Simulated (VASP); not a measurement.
# SnS2 (R-3m) in VASP: reference runs

Aim: a first look at SnS2 with PBE, on the cell as given and on a disturbed one.

Everything below comes from runs of VASP 6.6.1. Logs are shortened: lines on timing, memory, paths and dates and some standing lists are left out, and cuts for length are marked.

## (1) The structure

It takes space group R-3m (No. 166, trigonal). Conventional cell: a = 3.703 Å, b = 3.703 Å, c = 21.095 Å, α = 90.00°, β = 90.00°, γ = 120.00°. Sn (site symmetry -3m) has 6 S at 2.60 Å as nearest neighbours. S (site symmetry 3m) is surrounded by 3 Sn at 2.60 Å.

The cell was built by a generator and needn't be a form met in nature.

## (2) Single point, PBE

The input, INCAR:

```
ALGO     = Normal         # electronic algorithm
EDIFF    = 1E-7           # SCF threshold, eV
ENCUT    = 520            # plane-wave cutoff, eV
GGA      = PE             # functional
ISIF     = 2              # what is computed and relaxed
ISMEAR   = -1             # smearing method
LASPH    = T              # aspherical terms in the spheres
LCHARG   = F              # write CHGCAR
LREAL    = F              # projectors in reciprocal space
LWAVE    = F              # write WAVECAR
NBANDS   = 20             # bands
NELM     = 100            # most SCF steps
PREC     = Accurate       # precision mode
SIGMA    = 0.05           # smearing width, eV
```

The input, KPOINTS:

```
k-points
0
Gamma
  8 8 8
```

The input, POSCAR:

```
SnS2
1.0
    1.8514300000      1.0689200000      7.0317000000
   -1.8514300000      1.0689200000      7.0317000000
    0.0000000000     -2.1378500000      7.0317000000
Sn S
1 2
Direct
    0.0000000000      0.0000000000      0.0000000000
    0.2632900000      0.2632900000      0.2632900000
    0.7367100000      0.7367100000      0.7367100000
```

Potentials or basis: VASP PAW PBE potentials, release 64 (Sn_d, S).

On the command line:

```
> cat potpaw_PBE.64/Sn_d/POTCAR potpaw_PBE.64/S/POTCAR > POTCAR
> mpirun -np 1 vasp_std > vasp.out
```

OUTCAR:

```text
EDIFF = 1E-7
   ENCUT = 520
   GGA = PE
   ISIF = 2
   ISMEAR = -1
   LASPH = T
   LREAL = F
   NELM = 100
   PREC = Accurate

 ion  position               nearest neighbor table
   1  0.000  0.000  0.000-   3 2.60   3 2.60   2 2.60   2 2.60   3 2.60   2 2.60
   2  0.263  0.263  0.263-   1 2.60   1 2.60   1 2.60
   3  0.737  0.737  0.737-   1 2.60   1 2.60   1 2.60

  LATTYP: Found a trigonal (rhomboedric) cell.
 ALAT       =     7.3495025615
 COS(alpha) =     0.8730803991

  Lattice vectors:

 A1 = (   1.8514300000,   1.0689200000,   7.0317000000)
 A2 = (  -1.8514300000,   1.0689200000,   7.0317000000)
 A3 = (   0.0000000000,  -2.1378500000,   7.0317000000)

Analysis of symmetry for initial positions (statically):
=====================================================================
 Subroutine PRICEL returns:
 Original cell was already a primitive cell.

 Routine SETGRP: Setting up the symmetry group for a
 trigonal (rhombohedral) supercell.

 Subroutine GETGRP returns: Found 12 space group operations
 (whereof 12 operations were pure point group operations)
 out of a pool of 12 trial point group operations.

The static configuration has the point symmetry D_3d.

Analysis of symmetry for dynamics (positions and initial velocities):
=====================================================================
 Subroutine PRICEL returns:
 Original cell was already a primitive cell.

 Routine SETGRP: Setting up the symmetry group for a
 trigonal (rhombohedral) supercell.

 Subroutine GETGRP returns: Found 12 space group operations
 (whereof 12 operations were pure point group operations)
 out of a pool of 12 trial point group operations.

The dynamic configuration has the point symmetry D_3d.

 Subroutine INISYM returns: Found 12 space group operations
 (whereof 12 operations are pure point group operations),
 and found     1 'primitive' translations

----------------------------------------------------------------------------------------

                                     Primitive cell

  volume of cell :      83.4960

  direct lattice vectors                    reciprocal lattice vectors
     1.851430000  1.068920000  7.031700000     0.270061520  0.155920131  0.047404447
    -1.851430000  1.068920000  7.031700000    -0.270061520  0.155920131  0.047404447
     0.000000000 -2.137850000  7.031700000     0.000000000 -0.311840263  0.047404226

  length of vectors
     7.349502561  7.349502561  7.349503896     0.315422722  0.315422722  0.315422748

  position of ions in fractional coordinates (direct lattice)
     0.000000000  0.000000000  0.000000000
     0.263290000  0.263290000  0.263290000
     0.736710000  0.736710000  0.736710000

  ion indices of the primitive-cell ions
   primitive index   ion index
                 1           1
                 2           2
                 3           3

----------------------------------------------------------------------------------------

 KPOINTS: k-points

Automatic generation of k-mesh.
 Grid dimensions read from file:
 generate k-points for:    8    8    8

 Generating k-lattice:

  Cartesian coordinates                     Fractional coordinates (reciprocal lattice)
     0.033757690  0.019490016  0.005925556     0.125000000  0.000000000 -0.000000000
    -0.033757690  0.019490016  0.005925556     0.000000000  0.125000000 -0.000000000
     0.000000000 -0.038980033  0.005925528     0.000000000  0.000000000  0.125000000

  Length of vectors
     0.039427840  0.039427840  0.039427844

  Shift w.r.t. Gamma in fractional coordinates (k-lattice)
     0.000000000  0.000000000  0.000000000

 Subroutine IBZKPT returns following result:
 ===========================================

 Found     65 irreducible k-points:

 Following reciprocal coordinates:
            Coordinates               Weight
  0.000000  0.000000  0.000000      1.000000
  0.125000  0.000000  0.000000      6.000000
  0.250000  0.000000  0.000000      6.000000
  0.375000  0.000000  0.000000      6.000000
  0.500000  0.000000  0.000000      3.000000
  0.125000  0.125000  0.000000      6.000000
[... 16 lines left out ...]
  0.250000  0.125000  0.125000      6.000000
  0.375000  0.125000  0.125000      6.000000
 [... further k-points ...]
   k-points           NKPTS =     65   k-points in BZ     NKDIM =     65   number of bands    NBANDS=     20
   number of dos      NEDOS =    301   number of ions     NIONS =      3
   total plane-waves  NPLWV = 175616
   dimension x,y,z NGX =    56 NGY =   56 NGZ =   56
   dimension x,y,z NGXF=   112 NGYF=  112 NGZF=  112
   ions per type =               1   2
   NGX,Y,Z   is equivalent  to a cutoff of  12.67, 12.67, 12.67 a.u.
   NGXF,Y,Z  is equivalent  to a cutoff of  25.33, 25.33, 25.33 a.u.
 SYSTEM =  unknown system
   PREC   = accura    normal or accurate (medium, high low for compatibility)
   ISTART =      0    job   : 0-new  1-cont  2-samecut
   ICHARG =      2    charge: 1-file 2-atom 10-const
   ISPIN  =      1    spin polarized calculation?
   LNONCOLLINEAR =      F non collinear calculations
   LSORBIT =      F    spin-orbit coupling
   LASPH  =      T    aspherical Exc in radial PAW
   ENCUT  =  520.0 eV  38.22 Ry    6.18 a.u.  13.67 13.67 13.67*2*pi/ulx,y,z
   NELM   =    100;   NELMIN=  2; NELMDL= -5     # of ELM steps
   EDIFF  = 0.1E-06   stopping-criterion for ELM
   LREAL  =      F    real-space projection
   EDIFFG = 0.1E-05   stopping-criterion for IOM
   NSW    =      0    number of steps for IOM
   IBRION =     -1    ionic relax: 0-MD 1-quasi-New 2-CG
   NFREE  =      0    steps in history (QN), initial steepest desc. (CG)
   ISIF   =      2    stress and relaxation
   ISYM   =      2    0-nonsym 1-usesym 2-fastsym
   POTIM  = 0.5000    time-step for ionic-motion
   TEBEG  =    0.0;   TEEND  =   0.0 temperature during run
   PSTRESS=    0.0 pullay stress
   NELECT =      26.0000    total number of electrons
   NUPDOWN=      -1.0000    fix difference up-down
   EMIN   =  10.00;   EMAX   =-10.00  energy-range for DOS
   EFERMI =   0.00;   METHOD = LEGACY
   ISMEAR =    -1;   SIGMA  =   0.05  broadening in eV -4-tet -1-fermi 0-gaus
   EFERMI_NEDOS =   21; number of points for ismear=-14 and -15
   IALGO  =     38    algorithm
   IMIX   =      4    mixing-type and parameters
     AMIX     =   0.40;   BMIX     =  1.00
     AMIX_MAG =   1.60;   BMIX_MAG =  1.00
  volume/ion in A,a.u.               =      27.83       187.82
  Fermi-wavevector in a.u.,A,eV,Ry     =   1.109628  2.096893 16.752509  1.231275
  Thomas-Fermi vector in A             =   2.246170
   LORBIT       =      0    0 simple, 1 ext, 2 COOP (PROOUT), +10 PAW based schemes
   GGA     = PE    functional components
   LHFCALC =     F    Hartree Fock is set to
   AEXX    =    0.0000 exact exchange contribution
   IVDW    =     0    specifies the selected vdW correction
   LEPSILON=     F    determine dielectric tensor
   LRPA    =     F    only Hartree local field effects (RPA)
 non-spin polarized calculation
  energy-cutoff  :      520.00
  volume of cell :       83.50
 maximum number of plane-waves:      2278
   NGX = 27   NGY = 27   NGZ = 27

 number of electron      26.0000004 magnetization

 Free energy of the ion-electron system (eV)
  ---------------------------------------------------
  ext. energy  EPLUGINS =         0.00000000
  ---------------------------------------------------
  free energy    TOTEN  =       -13.22199812 eV

  energy without entropy =      -13.22199806  energy(sigma->0) =      -13.22199809

 E-fermi :   3.1742     XC(G=0):  -8.3971

 val. band max:        2.3884465202   @ k =   0.3750   0.3750   0.2500
 cond. band min:       3.8565454921   @ k =   0.5000   0.5000   0.0000
 fundamental gap:      1.4680989719
 Fermi energy:         3.1742249458

 k-point     1 :       0.0000    0.0000    0.0000
  band No.  band energies     occupation
      1     -18.3487      2.00000
      2     -18.3487      2.00000
      3     -18.3147      2.00000
      4     -18.2908      2.00000
      5     -18.2908      2.00000
      6     -10.8631      2.00000
[... 12 lines left out ...]
     19      11.7840      0.00000
     20      11.7841      0.00000

 k-point     2 :       0.1250    0.0000    0.0000
  band No.  band energies     occupation
      1     -18.3570      2.00000
      2     -18.3410      2.00000
      3     -18.3088      2.00000
      4     -18.2957      2.00000
      5     -18.2900      2.00000
      6     -10.6986      2.00000
[... 12 lines left out ...]
     19      10.9300      0.00000
     20      12.0816      0.00000

 k-point     3 :       0.2500    0.0000    0.0000
  band No.  band energies     occupation
      1     -18.3803      2.00000
      2     -18.3274      2.00000
      3     -18.3097      2.00000
      4     -18.2891      2.00000
      5     -18.2832      2.00000
      6     -10.2285      2.00000
[... 12 lines left out ...]
     19      10.8487      0.00000
     20      11.9768      0.00000

 k-point     4 :       0.3750    0.0000    0.0000
  band No.  band energies     occupation
      1     -18.4054      2.00000
      2     -18.3222      2.00000
      3     -18.3191      2.00000
      4     -18.2721      2.00000
      5     -18.2677      2.00000
      6      -9.5609      2.00000
[... 12 lines left out ...]
     19      10.8731      0.00000
     20      12.4994      0.00000

 k-point     5 :       0.5000    0.0000    0.0000
  band No.  band energies     occupation
      1     -18.4160      2.00000
      2     -18.3229      2.00000
      3     -18.3218      2.00000
      4     -18.2649      2.00000
      5     -18.2594      2.00000
      6      -9.0988      2.00000
[... 12 lines left out ...]
     19      11.7428      0.00000
     20      12.1375      0.00000
[... 353 lines left out ...]
      6      -9.1075      2.00000
[... 12 lines left out ...]
     19      12.3893      0.00000
     20      13.6134      0.00000

 k-point    22 :       0.1250    0.1250    0.1250
  band No.  band energies     occupation
      1     -18.3487      2.00000
      2     -18.3487      2.00000
      3     -18.3147      2.00000
      4     -18.2908      2.00000
      5     -18.2908      2.00000
      6     -10.8606      2.00000
[... 12 lines left out ...]
     19      11.7949      0.00000
     20      11.7950      0.00000

 k-point    23 :       0.2500    0.1250    0.1250
  band No.  band energies     occupation
      1     -18.3570      2.00000
      2     -18.3411      2.00000
      3     -18.3088      2.00000
      4     -18.2957      2.00000
      5     -18.2900      2.00000
      6     -10.6945      2.00000
[... 12 lines left out ...]
     19      11.0942      0.00000
     20      11.9906      0.00000

 k-point    24 :       0.3750    0.1250    0.1250
  band No.  band energies     occupation
      1     -18.3803      2.00000
      2     -18.3274      2.00000
      3     -18.3097      2.00000
      4     -18.2891      2.00000
      5     -18.2832      2.00000
      6     -10.2232      2.00000
[... 12 lines left out ...]
     19      10.6643      0.00000
     20      11.8169      0.00000

 [... further k-points ...]

------------------------ aborting loop because EDIFF is reached ----------------------------------------

  FORCE on cell =-STRESS in cart. coord.  units (eV):
  Direction    XX          YY          ZZ          XY          YZ          ZX
  --------------------------------------------------------------------------------------
  -------------------------------------------------------------------------------------
  Total       -0.0566689     -0.0566689     -0.0324143      0.0000000      0.0000000      0.0000000
  in kB       -1.0874011     -1.0874006     -0.6219872      0.0000000      0.0000003      0.0000000
  external PRESSURE =      -0.9322630 kB  Pullay stress =       0.0000000 kB

 VOLUME and BASIS-vectors are now :
 -----------------------------------------------------------------------------
  energy-cutoff  :      520.00
  volume of cell :       83.50
      direct lattice vectors                 reciprocal lattice vectors
     1.851430000  1.068920000  7.031700000     0.270061520  0.155920131  0.047404447
    -1.851430000  1.068920000  7.031700000    -0.270061520  0.155920131  0.047404447
     0.000000000 -2.137850000  7.031700000     0.000000000 -0.311840263  0.047404226

 POSITION                                       TOTAL-FORCE (eV/Angst)
 -----------------------------------------------------------------------------------
      0.00000      0.00000      0.00000         0.000000      0.000000      0.000000
      0.00000     -0.00000      5.55413         0.000000     -0.000000      0.004972
      0.00000     -0.00001     15.54097         0.000000      0.000000     -0.004972
 -----------------------------------------------------------------------------------
    total drift:                                0.000000      0.000000     -0.000000

  FREE ENERGIE OF THE ION-ELECTRON SYSTEM (eV)
  ---------------------------------------------------
  free  energy   TOTEN  =       -13.2219981165 eV

  energy  without entropy=      -13.2219980589  energy(sigma->0) =      -13.22199809
```

Run time: 4.6 min. Hardware: 1 thread of Intel Xeon Platinum 8375C at 2.90GHz (Ice Lake), shared host; peak memory 0.45 GiB.

What came out:

- Free energy: -13.2220 eV
- Pressure: -0.1 GPa
- Largest force: 0.005 eV/Å
- Band gap on the k mesh: 1.47 eV, indirect (least direct gap 1.69 eV)

Forces on the atoms (eV/Å):
```
Sn   0.000  0.000  0.000
S    0.000  0.000  0.005
S    0.000  0.000 -0.005
```

Caveat: spin-orbit coupling is left out, which moves the levels of the heavy elements. A k mesh can miss the band edges.

## (3) Single point, PBE (atoms moved at random, drawn with an rms of 0.05 Å)

The input, INCAR:

```
SYSTEM = SnS2
  ALGO = Normal
  EDIFF = 1E-7
  ENCUT = 520
  GGA = PE
  ISIF = 2
  ISMEAR = -1
  LASPH = .True.
  LCHARG = .True.
  LELF = .True.
  LREAL = .False.
  LVHAR = .True.
  LWAVE = .False.
  NBANDS = 20
  NELM = 60
  PREC = Accurate
  SIGMA = 0.05
```

The input, KPOINTS:

```
k-points
0
Gamma
  8 8 8
  0 0 0
```

The input, POSCAR:

```
SnS2
1.0
    1.8514300000      1.0689200000      7.0317000000
   -1.8514300000      1.0689200000      7.0317000000
    0.0000000000     -2.1378500000      7.0317000000
Sn S
1 2
Direct
    0.0095760000     -0.0125930000      0.0020600000
    0.2708960000      0.2563770000      0.2600710000
    0.7478480000      0.7333210000      0.7328640000
```

Potentials or basis: VASP PAW PBE potentials, release 64 (Sn_d, S).

On the command line:

```
> cat potpaw_PBE.64/Sn_d/POTCAR potpaw_PBE.64/S/POTCAR > POTCAR
> mpirun -np 1 vasp_std > vasp.out
```

It took 22 min on 1 thread of Intel Xeon Platinum 8375C at 2.90GHz (Ice Lake), shared host; peak memory 0.69 GiB.

It converged, with:

```
Free energy            : -13.2138 eV
Pressure               : -0.9 GPa
Largest force          : 0.335 eV/Å
Band gap on the k mesh : 1.37 eV, indirect (least direct gap 1.62 eV)
```

Forces in eV/Å, atoms in the order of the input:
```
Sn  -0.073  0.103  0.193
S    0.041 -0.037  0.134
S    0.032 -0.066 -0.327
```

Stress tensor (GPa, compression positive):
```
-0.62 -0.01 -0.02
-0.01 -0.63 -0.09
-0.02 -0.09 -1.35
```

Levels at points of the mesh, in eV from the valence-band top:
```csv
k point,band 9,band 10,band 11,band 12,band 13,band 14,band 15,band 16,band 17,band 18
"(0.00, 0.00, 0.00)",-0.53,-0.47,-0.46,-0.11,-0.09,2.00,3.79,5.36,5.39,7.61
"(0.50, 0.00, 0.00)",-4.13,-2.12,-2.02,-0.67,-0.29,1.58,4.79,6.44,6.54,6.68
"(0.00, 0.50, 0.00)",-4.13,-2.12,-2.02,-0.67,-0.29,1.58,4.79,6.44,6.57,6.64
"(0.00, 0.00, 0.50)",-4.13,-2.12,-2.03,-0.65,-0.29,1.59,4.79,6.48,6.56,6.64
"(0.50, 0.50, 0.00)",-4.19,-2.13,-1.96,-0.37,-0.24,1.38,4.61,6.09,6.25,6.43
"(0.50, 0.00, 0.50)",-4.19,-2.14,-1.95,-0.37,-0.25,1.37,4.61,6.10,6.22,6.43
"(0.00, 0.50, 0.50)",-4.19,-2.14,-1.95,-0.37,-0.25,1.37,4.60,6.09,6.22,6.44
"(0.50, 0.50, 0.50)",-1.14,-0.49,-0.47,-0.10,-0.08,2.56,3.80,5.38,5.40,7.76
```

Caveat: spin-orbit coupling is left out, which moves the levels of the heavy elements. A k mesh can miss the band edges.
